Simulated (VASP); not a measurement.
# GaSb (F-43m) in VASP: single point with PBEsol

Aim: the single point of GaSb with PBEsol.

All numbers are computed with VASP 6.6.1; they aren't measurements. Logs are shortened: lines on timing, memory, paths and dates and some standing lists are left out, and cuts for length are marked.

**The experiment to reproduce.**

A printed reference work, data compilation reports, for a bulk crystal of GaSb at 4.2 K: band gap 0.811 eV (direct).

The results are compared with them further down.

## (1) The cell of the first run

Symmetry: F-43m, No. 216, cubic system. Conventional cell: a = 6.111 Å, b = 6.111 Å, c = 6.111 Å, α = 90.00°, β = 90.00°, γ = 90.00°. Ga (site symmetry -43m) has 4 Sb at 2.65 Å within 3.5 Å. Within 3.5 Å of Sb (site symmetry -43m) lie 4 Ga at 2.65 Å.

## (2) Single point, PBEsol

Input file INCAR:

```
ALGO     = Normal         # electronic algorithm
EDIFF    = 1E-6           # SCF threshold, eV
ENCUT    = 500            # plane-wave cutoff, eV
GGA      = PS             # functional
GGA_COMPAT= False        
ISIF     = 2              # what is computed and relaxed
ISMEAR   = -1             # smearing method
LASPH    = True           # aspherical terms in the spheres
LCHARG   = False          # write CHGCAR
LREAL    = False          # projectors in reciprocal space
LWAVE    = False          # write WAVECAR
NBANDS   = 16             # bands
NELM     = 120            # most SCF steps
PREC     = Accurate       # precision mode
SIGMA    = 0.05           # smearing width, eV
```

Input file KPOINTS:

```
k-points
0
Gamma
  12 12 12
```

Input file POSCAR:

```
GaSb
1.0
    0.0000000000      3.0556506668      3.0556506668
    3.0556506668      0.0000000000      3.0556506668
    3.0556506668      3.0556506668      0.0000000000
Ga Sb
1 1
Direct
    0.0000000000      0.0000000000      0.0000000000
    0.7500000000      0.7500000000      0.7500000000
```

Potentials or basis: VASP PAW PBE potentials, release 64 (Ga_d, Sb).

Launch:

```bash
> cat potpaw_PBE.64/Ga_d/POTCAR potpaw_PBE.64/Sb/POTCAR > POTCAR
> mpirun -np 1 vasp_std > vasp.out
```

OUTCAR:

```text
EDIFF = 1E-6
   ENCUT = 500
   GGA = PS
   ISIF = 2
   ISMEAR = -1
   LASPH = True
   LREAL = False
   NELM = 120
   PREC = Accurate

 ion  position               nearest neighbor table
   1  0.000  0.000  0.000-   2 2.65   2 2.65   2 2.65   2 2.65
   2  0.750  0.750  0.750-   1 2.65   1 2.65   1 2.65   1 2.65

  LATTYP: Found a face centered cubic cell.
 ALAT       =     6.1113013336

  Lattice vectors:

 A1 = (   0.0000000000,   3.0556506668,   3.0556506668)
 A2 = (   3.0556506668,   0.0000000000,   3.0556506668)
 A3 = (   3.0556506668,   3.0556506668,   0.0000000000)

Analysis of symmetry for initial positions (statically):
=====================================================================
 Subroutine PRICEL returns:
 Original cell was already a primitive cell.

 Routine SETGRP: Setting up the symmetry group for a
 face centered cubic supercell.

 Subroutine GETGRP returns: Found 24 space group operations
 (whereof 24 operations were pure point group operations)
 out of a pool of 48 trial point group operations.

The static configuration has the point symmetry T_d .

Analysis of symmetry for dynamics (positions and initial velocities):
=====================================================================
 Subroutine PRICEL returns:
 Original cell was already a primitive cell.

 Routine SETGRP: Setting up the symmetry group for a
 face centered cubic supercell.

 Subroutine GETGRP returns: Found 24 space group operations
 (whereof 24 operations were pure point group operations)
 out of a pool of 48 trial point group operations.

The dynamic configuration has the point symmetry T_d .

 Subroutine INISYM returns: Found 24 space group operations
 (whereof 24 operations are pure point group operations),
 and found     1 'primitive' translations

----------------------------------------------------------------------------------------

                                     Primitive cell

  volume of cell :      57.0612

  direct lattice vectors                    reciprocal lattice vectors
     0.000000000  3.055650667  3.055650667    -0.163631270  0.163631270  0.163631270
     3.055650667  0.000000000  3.055650667     0.163631270 -0.163631270  0.163631270
     3.055650667  3.055650667  0.000000000     0.163631270  0.163631270 -0.163631270

  length of vectors
     4.321342615  4.321342615  4.321342615     0.283417674  0.283417674  0.283417674

  position of ions in fractional coordinates (direct lattice)
     0.000000000  0.000000000  0.000000000
     0.750000000  0.750000000  0.750000000

  ion indices of the primitive-cell ions
   primitive index   ion index
                 1           1
                 2           2

----------------------------------------------------------------------------------------

 KPOINTS: k-points

Automatic generation of k-mesh.
 Grid dimensions read from file:
 generate k-points for:   12   12   12

 Generating k-lattice:

  Cartesian coordinates                     Fractional coordinates (reciprocal lattice)
    -0.013635939  0.013635939  0.013635939     0.083333333  0.000000000  0.000000000
     0.013635939 -0.013635939  0.013635939     0.000000000  0.083333333  0.000000000
     0.013635939  0.013635939 -0.013635939     0.000000000  0.000000000  0.083333333

  Length of vectors
     0.023618139  0.023618139  0.023618139

  Shift w.r.t. Gamma in fractional coordinates (k-lattice)
     0.000000000  0.000000000  0.000000000

 Subroutine IBZKPT returns following result:
 ===========================================

 Found     72 irreducible k-points:

 Following reciprocal coordinates:
            Coordinates               Weight
  0.000000  0.000000  0.000000      1.000000
  0.083333  0.000000  0.000000      8.000000
  0.166667  0.000000  0.000000      8.000000
  0.250000  0.000000  0.000000      8.000000
  0.333333  0.000000  0.000000      8.000000
  0.416667  0.000000  0.000000      8.000000
[... 16 lines left out ...]
  0.500000  0.166667  0.000000     24.000000
 -0.416667  0.166667  0.000000     24.000000
 [... further k-points ...]
   k-points           NKPTS =     72   k-points in BZ     NKDIM =     72   number of bands    NBANDS=     16
   number of dos      NEDOS =    301   number of ions     NIONS =      2
   total plane-waves  NPLWV =  32768
   dimension x,y,z NGX =    32 NGY =   32 NGZ =   32
   dimension x,y,z NGXF=    64 NGYF=   64 NGZF=   64
   ions per type =               1   1
   NGX,Y,Z   is equivalent  to a cutoff of  12.31, 12.31, 12.31 a.u.
   NGXF,Y,Z  is equivalent  to a cutoff of  24.62, 24.62, 24.62 a.u.
 SYSTEM =  unknown system
   PREC   = accura    normal or accurate (medium, high low for compatibility)
   ISTART =      0    job   : 0-new  1-cont  2-samecut
   ICHARG =      2    charge: 1-file 2-atom 10-const
   ISPIN  =      1    spin polarized calculation?
   LNONCOLLINEAR =      F non collinear calculations
   LSORBIT =      F    spin-orbit coupling
   LASPH  =      T    aspherical Exc in radial PAW
   ENCUT  =  500.0 eV  36.75 Ry    6.06 a.u.   7.88  7.88  7.88*2*pi/ulx,y,z
   NELM   =    120;   NELMIN=  2; NELMDL= -5     # of ELM steps
   EDIFF  = 0.1E-05   stopping-criterion for ELM
   LREAL  =      F    real-space projection
   EDIFFG = 0.1E-04   stopping-criterion for IOM
   NSW    =      0    number of steps for IOM
   IBRION =     -1    ionic relax: 0-MD 1-quasi-New 2-CG
   NFREE  =      0    steps in history (QN), initial steepest desc. (CG)
   ISIF   =      2    stress and relaxation
   ISYM   =      2    0-nonsym 1-usesym 2-fastsym
   POTIM  = 0.5000    time-step for ionic-motion
   TEBEG  =    0.0;   TEEND  =   0.0 temperature during run
   PSTRESS=    0.0 pullay stress
   NELECT =      18.0000    total number of electrons
   NUPDOWN=      -1.0000    fix difference up-down
   EMIN   =  10.00;   EMAX   =-10.00  energy-range for DOS
   EFERMI =   0.00;   METHOD = LEGACY
   ISMEAR =    -1;   SIGMA  =   0.05  broadening in eV -4-tet -1-fermi 0-gaus
   EFERMI_NEDOS =   21; number of points for ismear=-14 and -15
   IALGO  =     38    algorithm
   IMIX   =      4    mixing-type and parameters
     AMIX     =   0.40;   BMIX     =  1.00
     AMIX_MAG =   1.60;   BMIX_MAG =  1.00
  volume/ion in A,a.u.               =      28.53       192.53
  Fermi-wavevector in a.u.,A,eV,Ry     =   1.114428  2.105963 16.897749  1.241949
  Thomas-Fermi vector in A             =   2.251023
   LORBIT       =      0    0 simple, 1 ext, 2 COOP (PROOUT), +10 PAW based schemes
   GGA     = PS    functional components
   LHFCALC =     F    Hartree Fock is set to
   AEXX    =    0.0000 exact exchange contribution
   IVDW    =     0    specifies the selected vdW correction
   LEPSILON=     F    determine dielectric tensor
   LRPA    =     F    only Hartree local field effects (RPA)
 non-spin polarized calculation
  energy-cutoff  :      500.00
  volume of cell :       57.06
 maximum number of plane-waves:      1464
   NGX = 15   NGY = 15   NGZ = 15

 number of electron      17.9999985 magnetization

 Free energy of the ion-electron system (eV)
  ---------------------------------------------------
  ext. energy  EPLUGINS =         0.00000000
  ---------------------------------------------------
  free energy    TOTEN  =        -8.15506104 eV

  energy without entropy =       -8.15482357  energy(sigma->0) =       -8.15494230

 E-fermi :   4.8505     XC(G=0):  -9.2814

 val. band max:        4.7777430739   @ k =   0.0000   0.0000   0.0000
 cond. band min:       5.1175770138   @ k =   0.5000   0.0000   0.0000
 fundamental gap:      0.3398339398
 Fermi energy:         4.8504706876

 k-point     1 :       0.0000    0.0000    0.0000
  band No.  band energies     occupation
      1     -10.2391      2.00000
      2     -10.2391      2.00000
      3     -10.2391      2.00000
      4     -10.1882      2.00000
      5     -10.1882      2.00000
      6      -6.7632      2.00000
[... 8 lines left out ...]
     15      13.3706      0.00000
     16      13.3706      0.00000

 k-point     2 :       0.0833    0.0000    0.0000
  band No.  band energies     occupation
      1     -10.2411      2.00000
      2     -10.2382      2.00000
      3     -10.2382      2.00000
      4     -10.1883      2.00000
      5     -10.1883      2.00000
      6      -6.6912      2.00000
[... 8 lines left out ...]
     15      12.8192      0.00000
     16      12.8192      0.00000

 k-point     3 :       0.1667    0.0000    0.0000
  band No.  band energies     occupation
      1     -10.2465      2.00000
      2     -10.2360      2.00000
      3     -10.2360      2.00000
      4     -10.1885      2.00000
      5     -10.1885      2.00000
      6      -6.4793      2.00000
[... 8 lines left out ...]
     15      12.3332      0.00000
     16      12.3332      0.00000

 k-point     4 :       0.2500    0.0000    0.0000
  band No.  band energies     occupation
      1     -10.2537      2.00000
      2     -10.2331      2.00000
      3     -10.2331      2.00000
      4     -10.1886      2.00000
      5     -10.1886      2.00000
      6      -6.1432      2.00000
[... 8 lines left out ...]
     15      12.3114      0.00000
     16      12.3114      0.00000
[... 324 lines left out ...]
 k-point    22 :       0.4167    0.1667    0.0000
  band No.  band energies     occupation
      1     -10.2684      2.00000
      2     -10.2266      2.00000
      3     -10.2250      2.00000
      4     -10.1921      2.00000
      5     -10.1867      2.00000
      6      -5.3420      2.00000
[... 8 lines left out ...]
     15      13.9336      0.00000
     16      14.6284      0.00000

 k-point    23 :       0.5000    0.1667    0.0000
  band No.  band energies     occupation
      1     -10.2710      2.00000
      2     -10.2258      2.00000
      3     -10.2243      2.00000
      4     -10.1911      2.00000
      5     -10.1873      2.00000
      6      -4.9891      2.00000
[... 8 lines left out ...]
     15      14.4737      0.00000
     16      14.6832      0.00000

 k-point    24 :      -0.4167    0.1667    0.0000
  band No.  band energies     occupation
      1     -10.2709      2.00000
      2     -10.2258      2.00000
      3     -10.2248      2.00000
      4     -10.1899      2.00000
      5     -10.1883      2.00000
      6      -4.9306      2.00000
[... 8 lines left out ...]
     15      13.4262      0.00000
     16      13.8178      0.00000

 [... further k-points ...]

------------------------ aborting loop because EDIFF is reached ----------------------------------------

  FORCE on cell =-STRESS in cart. coord.  units (eV):
  Direction    XX          YY          ZZ          XY          YZ          ZX
  --------------------------------------------------------------------------------------
  -------------------------------------------------------------------------------------
  Total        0.0338199      0.0338199      0.0338199     -0.0000000      0.0000000     -0.0000000
  in kB        0.9496012      0.9496012      0.9496012     -0.0000000      0.0000000     -0.0000000
  external PRESSURE =       0.9496012 kB  Pullay stress =       0.0000000 kB

 VOLUME and BASIS-vectors are now :
 -----------------------------------------------------------------------------
  energy-cutoff  :      500.00
  volume of cell :       57.06
      direct lattice vectors                 reciprocal lattice vectors
     0.000000000  3.055650667  3.055650667    -0.163631270  0.163631270  0.163631270
     3.055650667  0.000000000  3.055650667     0.163631270 -0.163631270  0.163631270
     3.055650667  3.055650667  0.000000000     0.163631270  0.163631270 -0.163631270

 POSITION                                       TOTAL-FORCE (eV/Angst)
 -----------------------------------------------------------------------------------
      0.00000      0.00000      0.00000         0.000000      0.000000      0.000000
      4.58348      4.58348      4.58348        -0.000000     -0.000000      0.000000
 -----------------------------------------------------------------------------------
    total drift:                               -0.000000     -0.000000     -0.000000

  FREE ENERGIE OF THE ION-ELECTRON SYSTEM (eV)
  ---------------------------------------------------
  free  energy   TOTEN  =        -8.1550610367 eV

  energy  without entropy=       -8.1548235680  energy(sigma->0) =       -8.15494230
```

Run time: 39 s. Hardware: 1 thread of Intel Xeon 8259CL, shared host; peak memory 0.22 GiB.

What came out:

| Quantity | Value |
| --- | --- |
| Free energy | -8.1551 eV |
| Pressure | 0.1 GPa |
| Band gap on the k mesh | 0.01 eV |

Caveat: the smearing spreads over this small gap; semilocal functionals underestimate gaps, and a narrow one can read as zero; the PAW data sets were made with another functional, which shifts forces and pressure a little; spin-orbit coupling is left out, which moves the levels of the heavy elements.

## (3) Against experiment

Step 2. Measured gap of GaSb: 0.811 eV (direct; 4.2 K; a printed reference work, data compilation). This calculation gives 0.01 eV (-0.80 eV). Spin-orbit coupling on Ga, Sb is left out. The value is that of PBEsol on a finite k mesh, which can miss the band edges, without temperature or zero-point motion. Semilocal functionals fall short of measured gaps as a rule.

The gap in the log of VASP goes by the Fermi energy; the results here count the filled bands.